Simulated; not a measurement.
# Slab of fcc Rh (110), 5 layers

The slab is cut from the fcc crystal, the stable phase, as relaxed on PAW files (13.73 Å³/atom), with 16 Å of vacuum and a dipole correction:

```
CELL_PARAMETERS angstrom
2.68803 0.00000 0.00000
0.00000 3.80145 0.00000
0.00000 0.00000 21.37610
ATOMIC_POSITIONS crystal
Rh 0.00000 0.00000 0.37425
Rh 0.50000 0.50000 0.43713
Rh 0.00000 0.00000 0.50000
Rh 0.50000 0.50000 0.56287
Rh 0.00000 0.00000 0.62575
```

Level of theory: DFT with r²SCAN, scalar-relativistic, in the program; a Γ-centred 12×9×1 k mesh, Fermi–Dirac smearing of 0.1 eV, no spin polarisation. LAPW: all electrons, basis error target 1 meV/atom; PAW: frozen-core files, cutoff 500 eV.

The bulk energy comes from a cell in the slab's orientation on a 12×9×12 mesh. The surface energy is (E(slab) − N·E(bulk))/2A at zero smearing, the mean of both faces; thin slabs carry quantum-size effects.

The PAW files were made under PBE.

Problem. As cut, the LAPW slab lies 3.570 eV above 5 atoms of bulk. What surface energy is that?

Solution. Over two faces of 10.22 Å² it is 174.7 meV/Å², and times 16.02 J/m² per eV/Å² that gives γ = 2.799 J/m².

Problem. What do relaxation and the other method give, and what work function comes out?

Solution. 

```
method  γ as cut (J/m²)  γ relaxed (J/m²)  Φ as cut (eV)  Φ relaxed (eV)
  LAPW            2.799             2.627           4.54            4.52
   PAW            2.801             2.628           4.54            4.52
```

Problem. How do the spacings between the planes relax?

Solution. From the bottom face up: d12 -12.9 % of 1.344 Å, d23 +3.9 % of 1.344 Å, d34 +3.9 % of 1.344 Å, d45 -12.9 % of 1.344 Å.

Problem. What changes if relativity is switched off, at the same positions?

Solution. LAPW then gives: no gap, work function 4.45 eV.

Problem. What changes if the images along the normal are cut off in place of the dipole correction?

Solution. LAPW then gives: no gap, work function 4.52 eV; PAW: no gap, work function 4.52 eV.

Problem. A 3d core hole is made on one atom of each kind in every 1×1 cell (PAW hole dataset, neutral cell, valence without spin). What does it cost by layer?

Solution. layer 1 308.69 eV, layer 2 309.18 eV, layer 3 309.31 eV. Shifts between layers mean more than the absolute values, and a whole layer of holes screens otherwise than one hole.

Problem. In the relaxed 1×1 cell, replace the outer, then the middle Rh by Pd, which changes a whole layer. What shift does this Z+1 picture give?

Solution. E(outer) − E(middle) = -0.54 eV by LAPW and -0.54 eV by PAW; a positive value puts the surface line at higher binding energy.

Run times: 14 timed runs behind this (inputs of 2 to 5 atoms) took 3.2 s to 5.2 min of wall time each (median 1.7 min), on 2 threads of Intel Xeon Platinum 8488C (Sapphire Rapids). Launch command: `dft run input.yaml --threads 2 --pin off --max-ram 4096MiB --backend cpu --events-out ev --progress --plain --runs-dir out`. The hosts were shared, and the program was a development build.
